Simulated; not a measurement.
All numbers below come from an electronic-structure code, DFT PBE, scalar-relativistic, plane waves, PAW. Each cell gets a short relaxation within its symmetry: 420 eV, a coarse mesh through Γ, smearing of 0.15 eV, at most 16 steps to 0.08 eV/Å and 0.8 GPa. Magnetic atoms start with parallel moments. Energies are free energies per atom, good to about 0.1 eV/atom between metallic cells, end volumes are rough, and groups of ends are read at 0.1 Å.

The elements of NaMnCl3 can share one set of fixed sites in P6/mmm (No. 191) in more than one way. Two unrelaxed cells with guessed sizes:

First order: Na on 1a; Mn on 1b; Cl on 3f.

```cif
data_structure
_symmetry_space_group_name_H-M 'P6/mmm'
_symmetry_Int_Tables_number 191
_cell_length_a 4.1727
_cell_length_b 4.1727
_cell_length_c 8.4325
_cell_angle_alpha 90.000
_cell_angle_beta 90.000
_cell_angle_gamma 120.000
_cell_volume 127.15
loop_
_atom_site_label
_atom_site_type_symbol
_atom_site_symmetry_multiplicity
_atom_site_Wyckoff_symbol
_atom_site_fract_x
_atom_site_fract_y
_atom_site_fract_z
_atom_site_occupancy
Na1 Na 1 a 0.00000 0.00000 0.00000 1
Mn1 Mn 1 b 0.00000 0.00000 0.50000 1
Cl1 Cl 3 f 0.50000 0.00000 0.00000 1
```

Second order: Na on 1b; Mn on 1a; Cl on 3f.

```cif
data_structure
_symmetry_space_group_name_H-M 'P6/mmm'
_symmetry_Int_Tables_number 191
_cell_length_a 5.1360
_cell_length_b 5.1360
_cell_length_c 5.4564
_cell_angle_alpha 90.000
_cell_angle_beta 90.000
_cell_angle_gamma 120.000
_cell_volume 124.65
loop_
_atom_site_label
_atom_site_type_symbol
_atom_site_symmetry_multiplicity
_atom_site_Wyckoff_symbol
_atom_site_fract_x
_atom_site_fract_y
_atom_site_fract_z
_atom_site_occupancy
Na1 Na 1 b 0.00000 0.00000 0.50000 1
Mn1 Mn 1 a 0.00000 0.00000 0.00000 1
Cl1 Cl 3 f 0.50000 0.00000 0.00000 1
```

Question: Which choice of sites is favoured after relaxing, and by what margin per atom?

Answer: The second ends lower, by about 0.23 eV/atom. Both keep their space group. The first ends at 36.7 Å³/atom with a = 5.807 Å, c = 6.288 Å. Na has 6 Cl at 2.90 Å and 2 Mn at 3.14 Å; Mn has 2 Na at 3.14 Å; Cl has 2 Na at 2.90 Å and 4 Cl at 2.90 Å. The second ends at 33.7 Å³/atom with a = 5.735 Å, c = 5.909 Å. Na is surrounded by 2 Mn at 2.95 Å; around Mn lie 6 Cl at 2.87 Å and 2 Na at 2.95 Å; Cl is surrounded by 4 Cl at 2.87 Å and 2 Mn at 2.87 Å. The lowest end of the whole screen lies 1.29 eV/atom under the better of the two.

No Hubbard U is applied to the 3d shell of Mn. Other magnetic orders may lie lower. Both are trial structures, held by their symmetry.

Run times: of two of the runs behind this (PBE cell relaxation; inputs of 5 atoms), the shorter needed 26 s of wall time and the longer 80 s, on one thread of Arm Neoverse V1. Launch command: `dft run input.yaml --threads 1 --pin off --max-ram 2560MiB --backend cpu --events-out ev --progress --plain --runs-dir out`. The hosts were shared, and the program was a development build.
